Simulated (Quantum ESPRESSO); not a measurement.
# PbS (Fm-3m): phonons against volume, part 3 of 7

Wanted: mode Grüneisen parameters of PbS and a free-energy fit over volumes.

Quantum ESPRESSO 7.5; DFT LDA, scalar-relativistic, plane waves, GBRV ultrasoft pseudopotentials.

So far. Step 2 (Probe on a coarse mesh): The start is under -2.9 GPa at this level and looks like an insulator or semiconductor on this mesh. Step 3 (Finding the static equilibrium): After the last step pw.x solved the final cell once more on a basis chosen for it, which moves the energy without moving the atoms.

The database entry behind the starting cell differs from later determinations by our own check (about 0.1 % short), so it need not match the best structure at ambient conditions.

### Step 4. Self-consistent run

A tight ground state at this cell gives the energy of this member; its pressure is the stress at this cutoff, which can carry an offset from the finite basis.

The input, scf.in:

```
 &control
    calculation='scf',
    prefix='x',
    outdir='./tmp',
    pseudo_dir='./pseudo',
    tprnfor=.true.,
    tstress=.true.,
 /
 &system
    ibrav=0,
    nat=2,
    ntyp=2,
    ecutwfc=30.0,
    ecutrho=180.0,
    occupations='smearing',
    smearing='gaussian',
    degauss=0.002,
 /
 &electrons
    conv_thr=1.0d-12,
    mixing_beta=0.7,
    electron_maxstep=100,
 /
ATOMIC_SPECIES
 Pb    207.2000  Pb.upf
 S      32.0600  S.upf
CELL_PARAMETERS angstrom
     0.000000000    2.919487455    2.919487455
     2.919487455    0.000000000    2.919487455
     2.919487455    2.919487455    0.000000000
ATOMIC_POSITIONS crystal
 Pb     0.000000000   0.000000000   0.000000000
 S      0.500000000   0.500000000   0.500000000
K_POINTS automatic
 10 10 10 0 0 0
```

Run with:

```sh
> OMP_NUM_THREADS=1 mpirun -n 4 pw.x -nk 4 -in scf.in > scf.out
```

Output:

```text
[banner, memory and clock lines left out]
Program PWSCF v.7.5

     Message from routine setup:
     using ibrav=0 with symmetry is DISCOURAGED, use correct ibrav instead

     G-vector sticks info

     bravais-lattice index     =            0
     lattice parameter (alat)  =       7.8023  a.u.
     unit-cell volume          =     335.8508 (a.u.)^3
     number of atoms/cell      =            2
     number of atomic types    =            2
     number of electrons       =        20.00
     number of Kohn-Sham states=           14
     kinetic-energy cutoff     =      30.0000  Ry
     charge density cutoff     =     180.0000  Ry
     scf convergence threshold =      1.0E-12
     mixing beta               =       0.7000
     number of iterations used =            8  plain     mixing
     Exchange-correlation=  SLA  PZ   NOGX NOGC
                           (   1   1   0   0   0   0   0)

     celldm(1)=   7.802261  celldm(2)=   0.000000  celldm(3)=   0.000000
     celldm(4)=   0.000000  celldm(5)=   0.000000  celldm(6)=   0.000000

     crystal axes: (cart. coord. in units of alat)
               a(1) = (   0.000000   0.707107   0.707107 )
               a(2) = (   0.707107   0.000000   0.707107 )
               a(3) = (   0.707107   0.707107   0.000000 )

     reciprocal axes: (cart. coord. in units 2 pi/alat)
               b(1) = ( -0.707107  0.707107  0.707107 )
               b(2) = (  0.707107 -0.707107  0.707107 )
               b(3) = (  0.707107  0.707107 -0.707107 )

     PseudoPot. # 1 for Pb read from file:
     ./pseudo/Pb.upf
     Pseudo is Ultrasoft + core correction, Zval = 14.0
     Using radial grid of  899 points,  6 beta functions with:
                l(1) =   0
                l(2) =   0
                l(3) =   1
                l(4) =   1
                l(5) =   2
                l(6) =   2
     Q(r) pseudized with  6 coefficients,  rinner =    1.000   1.000   1.000
                                                       1.000   1.000

     PseudoPot. # 2 for S  read from file:
     ./pseudo/S.upf
     Pseudo is Ultrasoft + core correction, Zval =  6.0
     Using radial grid of  907 points,  6 beta functions with:
                l(1) =   0
                l(2) =   0
                l(3) =   1
                l(4) =   1
                l(5) =   2
                l(6) =   2
     Q(r) pseudized with  8 coefficients,  rinner =    1.300   1.300   1.300
                                                       1.300   1.300

     atomic species   valence    mass     pseudopotential
     Pb               14.00   207.20000     Pb( 1.00)
     S                 6.00    32.06000     S ( 1.00)

     48 Sym. Ops., with inversion, found

   Cartesian axes

     site n.     atom                  positions (alat units)
         1        Pb     tau(   1) = (   0.0000000   0.0000000   0.0000000  )
         2        S      tau(   2) = (   0.7071068   0.7071068   0.7071068  )

     number of k points=    47  Gaussian smearing, width (Ry)=  0.0020
                       cart. coord. in units 2pi/alat
        k(    1) = (   0.0000000   0.0000000   0.0000000), wk =   0.0020000
        k(    2) = (   0.0707107   0.0707107  -0.0707107), wk =   0.0160000
        k(    3) = (   0.1414214   0.1414214  -0.1414214), wk =   0.0160000
        k(    4) = (   0.2121320   0.2121320  -0.2121320), wk =   0.0160000
        k(    5) = (   0.2828427   0.2828427  -0.2828427), wk =   0.0160000
        k(    6) = (  -0.3535534  -0.3535534   0.3535534), wk =   0.0080000
        k(    7) = (   0.1414214  -0.0000000   0.0000000), wk =   0.0120000
        k(    8) = (   0.2121320   0.0707107  -0.0707107), wk =   0.0480000
        k(    9) = (   0.2828427   0.1414214  -0.1414214), wk =   0.0480000
        k(   10) = (   0.3535534   0.2121320  -0.2121320), wk =   0.0480000
        k(   11) = (  -0.2828427  -0.4242641   0.4242641), wk =   0.0480000
        k(   12) = (  -0.2121320  -0.3535534   0.3535534), wk =   0.0480000
        k(   13) = (  -0.1414214  -0.2828427   0.2828427), wk =   0.0480000
        k(   14) = (  -0.0707107  -0.2121320   0.2121320), wk =   0.0480000
        k(   15) = (   0.0000000  -0.1414214   0.1414214), wk =   0.0240000
        k(   16) = (   0.2828427  -0.0000000   0.0000000), wk =   0.0120000
[...]
k(   40) = (   0.0000000  -0.2828427   0.4242641), wk =   0.0480000
        k(   41) = (  -0.1414214  -0.5656854   0.7071068), wk =   0.0480000
        k(   42) = (  -0.0707107  -0.4949747   0.6363961), wk =   0.0960000
        k(   43) = (   0.0000000  -0.4242641   0.5656854), wk =   0.0480000
        k(   44) = (  -0.7071068   0.1414214   0.0000000), wk =   0.0240000
        k(   45) = (  -0.1414214  -0.4242641   0.7071068), wk =   0.0480000
        k(   46) = (  -0.0707107  -0.3535534   0.6363961), wk =   0.0480000
        k(   47) = (  -0.7071068   0.2828427   0.0000000), wk =   0.0240000

     Dense  grid:    13731 G-vectors     FFT dimensions: (  36,  36,  36)

     Smooth grid:     7391 G-vectors     FFT dimensions: (  27,  27,  27)

     Check: negative core charge=   -0.000005

     Initial potential from superposition of free atoms

     starting charge      19.9982, renormalised to      20.0000

     negative rho (up, down):  1.736E-02 0.000E+00
     Starting wfcs are   13 randomized atomic wfcs +    1 random wfcs

     per-process dynamical memory:    25.1 Mb

     Self-consistent Calculation

     iteration #  1     ecut=    30.00 Ry     beta= 0.70
     Davidson diagonalization with overlap
     ethr =  1.00E-02,  avg # of iterations =  3.6

     Threshold (ethr) on eigenvalues was too large:
     Diagonalizing with lowered threshold

     Davidson diagonalization with overlap
     ethr =  5.25E-04,  avg # of iterations =  1.1

     negative rho (up, down):  1.632E-02 0.000E+00

     total energy              =    -188.15410486 Ry
     estimated scf accuracy    <       0.10262219 Ry

     iteration #  2     ecut=    30.00 Ry     beta= 0.70
     Davidson diagonalization with overlap
     ethr =  5.13E-04,  avg # of iterations =  2.0

     negative rho (up, down):  1.682E-02 0.000E+00

     total energy              =    -188.17957278 Ry
     estimated scf accuracy    <       0.08825416 Ry

     iteration #  3     ecut=    30.00 Ry     beta= 0.70
     Davidson diagonalization with overlap
     ethr =  4.41E-04,  avg # of iterations =  2.0

     negative rho (up, down):  1.673E-02 0.000E+00

     total energy              =    -188.19805434 Ry
     estimated scf accuracy    <       0.00046193 Ry

     iteration #  4     ecut=    30.00 Ry     beta= 0.70
[...]
-7.7296  -7.7296  -7.7296  -7.7208  -7.7208  -4.9339   3.0351   6.6957
     6.6957   6.6957  14.2852  14.2852  14.2852  15.5970

          k = 0.0707 0.0707-0.0707 (   929 PWs)   bands (ev):

    -7.7292  -7.7282  -7.7282  -7.7205  -7.7205  -4.8396   2.6824   6.7262
     6.7262   6.9640  13.3245  13.6826  13.6826  15.5814

          k = 0.1414 0.1414-0.1414 (   920 PWs)   bands (ev):

    -7.7361  -7.7361  -7.7283  -7.7082  -7.7082  -4.5672   1.8724   6.8154
     6.8154   7.5265  11.9175  12.6411  12.6411  15.5882

          k = 0.2121 0.2121-0.2121 (   932 PWs)   bands (ev):

    -7.7478  -7.7478  -7.7279  -7.6910  -7.6910  -4.1586   0.9459   6.9494
     6.9494   8.0976  10.7255  11.6993  11.6993  16.0210

          k = 0.2828 0.2828-0.2828 (   941 PWs)   bands (ev):

    -7.7574  -7.7574  -7.7278  -7.6770  -7.6770  -3.7263   0.1605   7.0851
     7.0851   8.6111   9.8170  11.0447  11.0447  16.6279

          k =-0.3536-0.3536 0.3536 (   912 PWs)   bands (ev):

    -7.7610  -7.7610  -7.7279  -7.6715  -7.6715  -3.5166  -0.1730   7.1461
     7.1461   9.1172   9.1726  10.8061  10.8061  16.6705

          k = 0.1414-0.0000 0.0000 (   933 PWs)   bands (ev):

    -7.7327  -7.7305  -7.7228  -7.7228  -7.7177  -4.8067   2.6211   6.5545
     6.5545   7.3356  12.5642  13.9657  13.9657  14.8646

          k = 0.2121 0.0707-0.0707 (   926 PWs)   bands (ev):

    -7.7441  -7.7333  -7.7248  -7.7138  -7.7060  -4.5898   2.0637   6.4675
     6.5406   7.8238  11.4261  13.2131  13.4574  14.8910

          k = 0.2828 0.1414-0.1414 (   936 PWs)   bands (ev):

    -7.7592  -7.7345  -7.7302  -7.7020  -7.6887  -4.2206   1.2510   6.4941
     6.6472   8.1027  10.6019  12.3341  12.6231  15.2827

          k = 0.3536 0.2121-0.2121 (   929 PWs)   bands (ev):

    -7.7704  -7.7455  -7.7266  -7.6896  -7.6751  -3.7831   0.4500   6.6391
     6.6836   8.1476  10.1773  11.7824  11.8252  16.0192

          k =-0.2828-0.4243 0.4243 (   928 PWs)   bands (ev):

    -7.7738  -7.7536  -7.7246  -7.6803  -7.6706  -3.4741  -0.0451   6.5307
     6.8690   8.2830   9.8830  11.2359  11.6922  16.6476

          k =-0.2121-0.3536 0.3536 (   929 PWs)   bands (ev):

    -7.7683  -7.7555  -7.7242  -7.6781  -7.6769  -3.5465   0.0563   6.3033
     7.0941   8.5678   9.6848  10.9813  11.9759  16.6451

          k =-0.1414-0.2828 0.2828 (   934 PWs)   bands (ev):

    -7.7560  -7.7507  -7.7253  -7.6916  -7.6841  -3.9310   0.6754   6.1653
     7.1927   8.5329  10.0343  11.1732  12.4562  16.3471

          k =-0.0707-0.2121 0.2121 (   929 PWs)   bands (ev):

    -7.7414  -7.7410  -7.7276  -7.7089  -7.6960  -4.3609   1.4896   6.1900
     7.1190   8.0768  10.9878  11.8165  12.9987  16.0052

          k = 0.0000-0.1414 0.1414 (   923 PWs)   bands (ev):

    -7.7306  -7.7305  -7.7295  -7.7217  -7.7097  -4.6842   2.2369   6.3987
     6.9358   7.4672  12.2321  12.7622  13.5168  15.8437

          k = 0.2828-0.0000 0.0000 (   926 PWs)   bands (ev):

    -7.7678  -7.7408  -7.7097  -7.7045  -7.7045  -4.4274   1.9458   6.1930
     6.1930   7.8556  11.0320  13.8475  13.8475  13.9080

          k = 0.3536 0.0707-0.0707 (   933 PWs)   bands (ev):

[...]
k = 0.4243 0.1414-0.1414 (   926 PWs)   bands (ev):

[...]
k =-0.2121-0.4950 0.4950 (   932 PWs)   bands (ev):

[...]
k =-0.1414-0.4243 0.4243 (   931 PWs)   bands (ev):

[...]
k =-0.0707-0.3536 0.3536 (   930 PWs)   bands (ev):

[...]
k = 0.0000-0.2828 0.2828 (   925 PWs)   bands (ev):

[...]
k = 0.4243 0.0000-0.0000 (   930 PWs)   bands (ev):

[...]
k = 0.4950 0.0707-0.0707 (   937 PWs)   bands (ev):

[...]
k =-0.1414-0.5657 0.5657 (   927 PWs)   bands (ev):

[...]
k =-0.0707-0.4950 0.4950 (   933 PWs)   bands (ev):

[...]
k =-0.0000-0.4243 0.4243 (   927 PWs)   bands (ev):

[...]
k = 0.5657-0.0000 0.0000 (   938 PWs)   bands (ev):

[...]
k =-0.0707-0.6364 0.6364 (   946 PWs)   bands (ev):

[...]
k = 0.0000-0.5657 0.5657 (   951 PWs)   bands (ev):

[...]
k =-0.7071 0.0000 0.0000 (   934 PWs)   bands (ev):

[...]
k = 0.2828 0.1414 0.0000 (   934 PWs)   bands (ev):

[...]
k = 0.3536 0.2121-0.0707 (   928 PWs)   bands (ev):

[...]
k =-0.2828-0.4243 0.5657 (   932 PWs)   bands (ev):

[...]
k =-0.2121-0.3536 0.4950 (   938 PWs)   bands (ev):

[...]
k = 0.4243 0.1414-0.0000 (   933 PWs)   bands (ev):

[...]
k =-0.2121-0.4950 0.6364 (   926 PWs)   bands (ev):

[...]
k =-0.1414-0.4243 0.5657 (   935 PWs)   bands (ev):

[...]
k =-0.0707-0.3536 0.4950 (   932 PWs)   bands (ev):

[...]
k = 0.0000-0.2828 0.4243 (   922 PWs)   bands (ev):

    -7.8000  -7.7356  -7.7218  -7.6884  -7.6823  -3.5450   0.6427   5.0520
[...]
k =-0.1414-0.5657 0.7071 (   932 PWs)   bands (ev):

    -7.8798  -7.7498  -7.7028  -7.6686  -7.6619  -3.2159   1.1468   4.4169
[...]
k =-0.0707-0.4950 0.6364 (   939 PWs)   bands (ev):

    -7.8769  -7.7388  -7.7104  -7.6779  -7.6580  -3.0218   0.9137   4.0015
[...]
k = 0.0000-0.4243 0.5657 (   930 PWs)   bands (ev):

    -7.8537  -7.7256  -7.7167  -7.6935  -7.6625  -3.0248   0.6281   4.1193
     5.2981   7.4698  11.3820  13.1122  13.8369  16.1385

          k =-0.7071 0.1414 0.0000 (   944 PWs)   bands (ev):

    -7.9050  -7.7525  -7.6976  -7.6651  -7.6541  -2.9747   1.3174   3.5703
     5.0864   6.0967  12.8265  13.5645  14.4954  15.2403

          k =-0.1414-0.4243 0.7071 (   918 PWs)   bands (ev):

    -7.8500  -7.7250  -7.7235  -7.6898  -7.6622  -3.1185   0.6933   4.6823
     4.7655   7.7002  11.2105  13.3044  13.4875  16.3297

          k =-0.0707-0.3536 0.6364 (   930 PWs)   bands (ev):

    -7.8551  -7.7251  -7.7081  -7.7074  -7.6581  -3.0030   0.6735   4.4377
     4.5551   7.9746  10.9596  13.5007  13.6078  16.6442

          k =-0.7071 0.2828 0.0000 (   936 PWs)   bands (ev):

    -7.8720  -7.7265  -7.7159  -7.6932  -7.6542  -2.9482   0.8793   3.9784
     4.5482   7.6054  11.5453  13.3385  13.9624  16.4114

     the Fermi energy is     9.1449 ev

!    total energy              =    -188.19820633 Ry
     estimated scf accuracy    <          5.4E-13 Ry
     smearing contrib. (-TS)   =      -0.00000320 Ry
     internal energy E=F+TS    =    -188.19820313 Ry

     The total energy is F=E-TS. E is the sum of the following terms:
     one-electron contribution =     -34.23993984 Ry
     hartree contribution      =      30.58262731 Ry
     xc contribution           =     -71.54868840 Ry
     ewald contribution        =    -112.99220221 Ry

     convergence has been achieved in  14 iterations

     negative rho (up, down):  1.693E-02 0.000E+00

     Forces acting on atoms (cartesian axes, Ry/au):

     atom    1 type  1   force =    -0.00000000    0.00000000   -0.00000000
     atom    2 type  2   force =     0.00000000   -0.00000000    0.00000000

     Total force =     0.000000     Total SCF correction =     0.000000

     Computing stress (Cartesian axis) and pressure

     negative rho (up, down):  1.693E-02 0.000E+00
          total   stress  (Ry/bohr**3)                   (kbar)     P=        0.02
   0.00000012  -0.00000000  -0.00000000            0.02       -0.00       -0.00
  -0.00000000   0.00000012  -0.00000000           -0.00        0.02       -0.00
  -0.00000000  -0.00000000   0.00000012           -0.00       -0.00        0.02

     XML data file, charge density, pseudopotentials, collected wavefunctions
```

Run time: 6.7 s. Hardware: 4 MPI ranks of Arm Neoverse V1, shared host; 26 s of CPU time.

On a basis chosen for the relaxed cell the pressure is 0.002 GPa, small enough for phonons.

(Part 3 of 7 ends here.)

[Logs are printed without paths, hosts, clocks, repeated set-up lines and the standing remarks that a program may print on its own settings, such as how far it seeks lower states.]

[Hosts, paths, dates, database ids (printed as entryN), source tags and the programs' standing remarks are cut or masked in the printed files.]

[A step with changed settings may run another functional than the one named; its input shows which.]

[Of the runs on displaced cells, only some may be shown.]
